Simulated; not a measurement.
These are results of DFT PBE, scalar-relativistic, plane waves, PAW, not measurements. All cells share a 420 eV cutoff and Γ-centred k meshes spaced at most about 0.3 Å⁻¹ (about 0.25 or finer for metals, 2π included). Collinear spin in cells that started with moments and kept them past the coarse steps, no spin elsewhere.

All energies are static (0 K, no zero-point motion).

Compare these two cells of GaIr, each relaxed at this level.

A. (no spin)

```xyz
2
Lattice="0.0000 2.7961 2.7961 2.7961 0.0000 2.7961 2.7961 2.7961 0.0000" Properties=species:S:1:pos:R:3 pbc="T T T"
Ga    1.3980    1.3980    1.3980
Ir    0.0000    0.0000    0.0000
```

B. (site moments under 0.1 μB)

```xyz
2
Lattice="2.6454 0.0000 0.0000 0.0000 2.6454 0.0000 0.0000 0.0000 4.9874" Properties=species:S:1:pos:R:3 pbc="T T T"
Ga    0.0000    0.0000    2.4937
Ir    0.0000    0.0000    0.0000
```

Task: Which is lower in energy, and by how much?

Result: B is lower, by 85 meV/atom. A has the zinc blende type, space group F-43m (No. 216), 21.9 Å³/atom and a gap of 0.08 eV on its mesh; B has space group P4/mmm (No. 123), 17.5 Å³/atom and no gap. Counting all near atoms (those within 1.25 times the shortest distance at each site), A has Ga 4, Ir 4 and B has Ga 6, Ir 6. The denser one is the lower, and pressure would at first widen the difference. Even the lower one lies +0.48 eV/atom against the reference forms of the elements (uncorrected), so neither is stable at this level. In A, Ga has 4 Ir at 2.42 Å; Ir has 4 Ga at 2.42 Å. In B, Ga has 2 Ir at 2.49 Å and 4 Ga at 2.65 Å; Ir is surrounded by 2 Ga at 2.49 Å and 4 Ir at 2.65 Å. Both come from invented guesses. A third cell relaxed alike, in Pm-3m, lies 0.84 eV/atom below the lower of the two. The part of the Crystallography Open Database at hand lists GaIr in space group No. 221; sharing a group (Pm-3m) doesn't make a cell the listed structure.

Spin–orbit coupling, which can matter for Ir, is left out. Kohn–Sham gaps at this level usually fall short of measured ones. Cells relaxed within their symmetry can be saddle points.

Cost: 3 of the runs behind this (PBE cell relaxation; inputs of 2 atoms) took 32 s to 7.8 min of wall time each, on one thread of Intel Xeon at 2.5 GHz (Skylake/Cascade Lake). Launch command: `dft run input.yaml --threads 1 --pin off --max-ram 2560MiB --backend cpu --events-out ev --progress --plain --runs-dir out`. The hosts were shared, so the times are rough. The program was a development build.
